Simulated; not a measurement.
**Stability of a relaxed cell of LiF3**

Atoms and cell were relaxed at zero pressure (-13.8 % in volume from the start). The relaxed cell:

```yaml
crystal:
  lattice:
    - [0.00000, -2.26096, 3.33205]
    - [1.83216, -1.32480, -3.33205]
    - [4.20633, 2.14924, 3.89148]
  atoms:
    - { symbol: Li, position: [0.00000, 0.00000, 0.00000] }
    - { symbol: Li, position: [0.50000, 0.50000, 0.50000] }
    - { symbol: F, position: [0.43165, 0.93165, 0.75000] }
    - { symbol: F, position: [0.06835, 0.25000, 0.75000] }
    - { symbol: F, position: [0.75000, 0.56835, 0.75000] }
    - { symbol: F, position: [0.56835, 0.06835, 0.25000] }
    - { symbol: F, position: [0.93165, 0.75000, 0.25000] }
    - { symbol: F, position: [0.25000, 0.43165, 0.25000] }
```

Space group R-3c (No. 167); conventional cell a = 4.027 Å, b = 4.027 Å, c = 16.984 Å, α = 90.00°, β = 90.00°, γ = 120.00°.

Method: r2SCAN, PAW datasets, plane waves to 500 eV, 5×5×5 Γ-centred mesh, fermi-dirac occupations of width 0.100 eV. Spin: none; no U, no spin-orbit coupling.

Q: What is its formation energy?

A: -1.082 eV an atom at 0 K against the elements' lowest computed crystals and the free molecules of gases, with no empirical correction.

Q: Is it stable against splitting into other phases?

A: Among the phases that we computed and relaxed alike, the lowest mixture with other formulas is 50 % F₂ + 50 % LiF (shares of atoms). The cell lies 503 meV an atom above it, so it would gain by splitting into them.

The start was: a known structure type with other elements put in, at an estimated volume. An invented cell need not be a known compound.

Caveats: differences under 20 meV an atom lie within the error of meshes and cutoff; the k mesh is coarse if the cell is a metal; the relaxation keeps the start's symmetry, so a distorted cell may lie lower; a metal without spin among anions, where moments or a distortion may lower the energy.

Cost: the run behind this (8 atoms in its input) took 93 s of wall time on 2 threads of Arm Neoverse V2. The command was `dft run input.yaml --threads 2 --pin off --max-ram 3584MiB --backend cpu --events-out ev --progress --plain --runs-dir out`. The host was shared, and the program was a development build.
